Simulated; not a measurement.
Single sheet of BN (a trial structure of the honeycomb type):

```yaml
crystal:
  lattice:
    - [2.50883, 0.00000, 0.00000]
    - [-1.25442, 2.17271, 0.00000]
    - [0.00000, 0.00000, 28.00000]
  periodic: [true, true, false]
  atoms:
    - { symbol: B, position: [0.33333, 0.66667, 0.50000] }
    - { symbol: N, position: [0.66667, 0.33333, 0.50000] }
```

The calculation used DFT PBE+D3(BJ), scalar-relativistic, plane waves, PAW. Cutoff 420 eV; k points 12×12×1 on the computed 4-atom cell (Γ-centred); Gaussian smearing, width 0.02 eV; no spin polarisation. No periodic images along c.

Two copies are stacked at this cell; shifts count in fractions of a and b, turns are about the origin, and heights relax. Binding counts from two free sheets, negative where bound; one atom of each layer keeps its place in the plane.

**Question.** What binding, spacing and gap does each stacking have?

**Answer.**
```tsv
stacking	binding (meV/Å²)	centre to centre (Å)	between outer atoms (Å)	gap (mesh and path)
Upper layer shifted by (0, 0)	-13.5	3.62	3.62	4.15 eV
Upper layer shifted by (0.333, 0.667)	-17.3	3.35	3.35	4.49 eV
Upper layer shifted by (0.667, 0.333)	-17.3	3.35	3.35	4.49 eV
Upper layer shifted by (0.5, 0)	-16.7	3.37	3.37	4.19 eV
Upper layer turned by 180 degrees and shifted by (0, 0)	-17.2	3.37	3.37	4.49 eV
Upper layer turned by 180 degrees and shifted by (0.333, 0.667)	-13.8	3.58	3.58	4.21 eV
Upper layer turned by 180 degrees and shifted by (0.667, 0.333)	-16.6	3.37	3.37	4.15 eV
Upper layer turned by 180 degrees and shifted by (0.5, 0)	-15.2	3.49	3.49	4.24 eV
```

Wall time of the runs, where recorded: PBE+D3(BJ) cell relaxation (2 atoms), 32 s; PBE+D3(BJ) relaxation (8 runs, 4 atoms), 48 s to 3.3 min each. They ran on one thread of Intel Xeon at 2.5 GHz (Skylake/Cascade Lake). Launch command: `dft run input.yaml --threads 1 --pin off --max-ram 2560MiB --backend cpu --events-out ev --progress --plain --runs-dir out`. Each time covers all that its run computed. The hosts were shared, and the program was a development build.
